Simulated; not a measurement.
Recipe of this trial structure of AlP: 4-connected net, two elements alternating (P4_2/mnm, No. 136). Its size is a rough estimate.

```cif
data_structure
_symmetry_space_group_name_H-M 'P 1'
_symmetry_Int_Tables_number 1
_cell_length_a 6.2502
_cell_length_b 6.2502
_cell_length_c 3.6915
_cell_angle_alpha 90.000
_cell_angle_beta 90.000
_cell_angle_gamma 90.000
_cell_volume 144.21
loop_
_atom_site_label
_atom_site_type_symbol
_atom_site_fract_x
_atom_site_fract_y
_atom_site_fract_z
_atom_site_occupancy
Al1 Al 0.68236 0.68236 0.00000 1
Al2 Al 0.81764 0.18236 0.50000 1
Al3 Al 0.31764 0.31764 0.00000 1
Al4 Al 0.18236 0.81764 0.50000 1
P1 P 0.81764 0.81764 0.50000 1
P2 P 0.68236 0.31764 0.00000 1
P3 P 0.18236 0.18236 0.50000 1
P4 P 0.31764 0.68236 0.00000 1
```

The calculation used an electronic-structure code, DFT PBE, scalar-relativistic, plane waves, PAW. Cutoff 420 eV, Gaussian smearing, Γ-centred meshes. Cell and atoms relax first on a coarse mesh and then on a converged one. In between, the cell is made exact in the group found at 0.06 Å. The steps can't lower the symmetry of their start. No spin polarisation.

A guess keeps its type if space group and coordination stay and the shape of the cell changes little (axis ratios within about 15 %, angles within 6°); the volume may change.

**Question.** Does it keep its structure type, or change into something else?

**Answer.** It keeps its type. The symmetry stays P4_2/mnm (No. 136). The volume per atom grows by 21.4 %, from 18.0 to 21.9 Å³. The shortest distance goes from 2.20 Å (Al–P) to 2.37 Å (Al–P). The ratio c/a of the conventional cell changes by a factor of 0.99. Counting neighbours within 15 % of an atom's shortest distance, the start has Al 4, P 4 and the end Al 4, P 4.

The last run used a 4×4×8 mesh (in the run's order of axes) for its 8-atom cell and Gaussian smearing of 0.02 eV. A structure relaxed within its symmetry needn't be a true minimum.

Wall-clock times with 8 atoms in the input, where recorded: PBE single point, 6.2 s; PBE cell relaxation (2 runs), 35 to 36 s each. They ran on one thread of Arm Neoverse V1. Launch command: `dft run input.yaml --threads 1 --pin off --max-ram 2048MiB --backend cpu --events-out ev --progress --plain --runs-dir out`. Each time covers all that its run computed. The hosts were shared with other jobs. The program was a development build.
